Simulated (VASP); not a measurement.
Set up this calculation in VASP 6.6.1, as the native input.

| Item | Value |
| --- | --- |
| Task | density of states |
| Functional | PBE |
| Potentials or basis | VASP PAW PBE potentials, release 64 (Sm) |
| Cutoff | 520 eV |
| k mesh | 11 × 11 × 11 |
| Occupations | fermi-dirac, width 0.08 eV |
| Spin | collinear spin, typed start |
| Starting moments | [5.0] μB |
| Dipole correction | no |
| k mesh for the DOS | 17 × 17 × 17 |
| Occupations for the DOS | tetrahedron |
| Further INCAR settings | ALGO = Normal; EDIFF = 1e-06; NBANDS = 18 |

Sm:

```
Sm
1.0
     3.36953    0.00000    0.00000
     0.00000    3.36953    0.00000
     0.00000    0.00000    3.36953
Sm
1
Direct
  0.00000 0.00000 0.00000
```

This isn't the form of Sm at room conditions, which is rhombohedral.

One way to write it, as run:

POSCAR

```
Sm
1.0
    3.3695265129      0.0000000000      0.0000000000
    0.0000000000      3.3695265129      0.0000000000
    0.0000000000      0.0000000000      3.3695265129
Sm
1
Direct
    0.0000000000      0.0000000000      0.0000000000
```

INCAR.step1

```
SYSTEM = Sm
  PREC = Accurate
  ENCUT = 520
  EDIFF = 1E-6
  ISMEAR = -1
  SIGMA = 0.08
  LREAL = .FALSE.
  LASPH = .TRUE.
  NELM = 150
  ALGO = Normal
  ISIF = 2
  LWAVE = .FALSE.
  LCHARG = .TRUE.
  ISPIN = 2
  MAGMOM = 5
  LMAXMIX = 6
  GGA = PE
  NBANDS = 18
```

KPOINTS.step1

```
regular mesh
0
G
  11 11 11
  0 0 0
```

INCAR.step2

```
SYSTEM = Sm
  PREC = Accurate
  ENCUT = 520
  EDIFF = 1E-6
  ISMEAR = -5
  SIGMA = 0.08
  LREAL = .FALSE.
  LASPH = .TRUE.
  NELM = 150
  ALGO = Normal
  ISIF = 2
  LWAVE = .FALSE.
  LCHARG = .FALSE.
  ISPIN = 2
  MAGMOM = 5
  LORBIT = 11
  LMAXMIX = 6
  GGA = PE
  NBANDS = 18
  NEDOS = 2001
  ICHARG = 11
```

KPOINTS.step2

```
regular mesh
0
G
  17 17 17
  0 0 0
```

Potentials or basis: VASP PAW PBE potentials, release 64 (Sm).

Command:

```sh
$ cat potpaw_PBE.64/Sm/POTCAR > POTCAR
$ cp INCAR.step1 INCAR
$ cp KPOINTS.step1 KPOINTS
$ mpirun -np 1 vasp_std > vasp.out
$ cp INCAR.step2 INCAR
$ cp KPOINTS.step2 KPOINTS
$ mpirun -np 1 vasp_std > vasp.out
```

Results of the run:

- Net moment: 6.30 μB per cell
- Site moments: Sm +5.66 μB
- Valence electrons inside the program's atomic spheres: Sm 13.67

Caveat: the magnetic or orbital state may not be the lowest; spin-orbit coupling is left out, which moves the levels of the heavy elements.

Run time: 3.2 min on 1 thread of AMD EPYC 9R45 96-Core Processor (Zen 5), with other jobs on the host, peak memory 0.29 GiB.
